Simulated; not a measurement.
# GdBi in the NiAs-type structure

Method: PBE, scalar-relativistic; collinear spin; PAW, 420 eV, Γ-centred 8×8×6 mesh, 0.05 eV Gaussian smearing. The datasets are the program's generated set soft_2.

```
Gd Bi
1.0
     4.49319    0.00000    0.00000
    -2.24659    3.89122    0.00000
     0.00000    0.00000    7.74809
Gd Bi
2 2
Direct
  0.00000 0.00000 0.00000
  0.00000 0.00000 0.50000
  0.33333 0.66667 0.25000
  0.66667 0.33333 0.75000
```

This is a trial structure: such lanthanide and actinide compounds mostly take the rock-salt structure.

Magnetic state: ferromagnetic, site spin moments Gd 6.97; Bi -0.06 μB.

Cell and atoms are those of this level's equilibrium.

The cell has space group P6_3/mmc (read at 0.01 Å). In it the stress is -0.03, -0.03, 0.00, 0.00, 0.00, 0.00 GPa and the largest force component 0.000 eV/Å. Each change below starts from this cell, without further relaxation. Stress is in GPa, positive in compression, in the order xx, yy, zz, yz, xz, xy; energies are counted from the cell above and are free energies with the smearing's entropy, which match forces and stress in a metal.

**Question.** What happens when atom 3 (Bi) is moved by 0.02 Å along z?

**Answer.** The energy changes by 1.1 meV per cell, and the force on it along the shift is -0.107 eV/Å (−F/u = 5.33 eV/Å²). Stress: -0.02, -0.02, 0.00, 0.00, 0.00, 0.00.
| atom | Fx (eV/Å) | Fy | Fz |
| --- | --- | --- | --- |
| Gd1 | 0.000 | 0.000 | 0.041 |
| Gd2 | 0.000 | 0.000 | 0.042 |
| Bi3 | 0.000 | 0.000 | -0.107 |
| Bi4 | 0.000 | 0.000 | 0.024 |
In a harmonic crystal the energy would rise by −½F·u = ½ × 5.33 × 0.02² eV = 1.1 meV, which matches.

Without a U the 4f levels of Gd lie too near the Fermi level, so their share of the states there, and what hangs on it, is overstated. These numbers lack spin–orbit coupling. The run wasn't fully tested for a lower electronic state. Site moments are of spin, integrated over atomic spheres.

Of two timed runs behind this (inputs of 4 atoms), the shorter needed 80 s of wall time and the longer 3 min, on 2 threads of Arm Neoverse N1. Of these: PBE single point, 80 s. Launch command: `dft run input.yaml --threads 2 --pin off --max-ram 2662MiB --backend cpu --events-out ev --progress --plain --runs-dir out`. The hosts were shared with other jobs. The program was a development build.
